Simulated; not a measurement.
Start of a relaxation of In4Te3:

```cif
data_structure
_symmetry_space_group_name_H-M 'R-3m:H'
_symmetry_Int_Tables_number 166
_cell_length_a 4.3000
_cell_length_b 4.3000
_cell_length_c 36.7000
_cell_angle_alpha 90.000
_cell_angle_beta 90.000
_cell_angle_gamma 120.000
_cell_volume 587.67
loop_
_atom_site_label
_atom_site_type_symbol
_atom_site_symmetry_multiplicity
_atom_site_Wyckoff_symbol
_atom_site_fract_x
_atom_site_fract_y
_atom_site_fract_z
_atom_site_occupancy
In1 In 6 c 0.33333 0.66667 0.95267 1
In2 In 6 c 0.33333 0.66667 0.80967 1
Te1 Te 3 a 0.00000 0.00000 0.00000 1
Te2 Te 6 c 0.66667 0.33333 0.76233 1
```

Computed with an electronic-structure code, DFT PBE, scalar-relativistic, plane waves, PAW. Cutoff 420 eV, Gaussian smearing, Γ-centred meshes. Cell and atoms relax first on a coarse mesh, the cell is then made exact in the group found at 0.06 to 0.08 Å, and last on a converged mesh; the steps can't lower the symmetry of their start. No spin polarisation.

A guess keeps its type if space group and coordination stay and the shape of the cell changes little (axis ratios within about 15 %, angles within 6°); the volume may change.

Question: Does this structure survive the relaxation?

Answer: It keeps its type. The symmetry stays R-3m (No. 166). The volume per atom grows by 13.3 %, from 28.0 to 31.7 Å³. The shortest distance goes from 3.03 Å (In–Te and In–In) to 3.09 Å (In–Te). The ratio c/a of the conventional cell changes by a factor of 1.04. Counting neighbours within 15 % of an atom's shortest distance, the start has In 6, Te 6 and the end In 6, Te 6.

Energies over the elements count from the elements' standard structures at the same level, with no fitted energy shifts.

Question: At what energy does it end?

Answer: −0.26 eV/atom. It lies below the elements, which doesn't yet make it stable against other compounds or structures.

The last run used a 12×12×12 mesh for its 7-atom cell and Gaussian smearing of 0.10 eV. These runs have no spin–orbit coupling, which can matter for Te. The reference form of Te is held partly by dispersion forces, which this level lacks. A later test with randomly moved atoms came back to the same energy, though modes that don't fit the test's cell weren't probed.

Time and hardware: of two of the runs behind this (PBE cell relaxation; inputs of 7 atoms), the shorter took 19 s of wall time and the longer 6.9 min, on one thread of Intel Xeon 6975P-C (Granite Rapids). Launch command: `dft run input.yaml --threads 1 --pin off --max-ram 2560MiB --backend cpu --events-out ev --progress --plain --runs-dir out`. The hosts were shared, and the program was a development build.
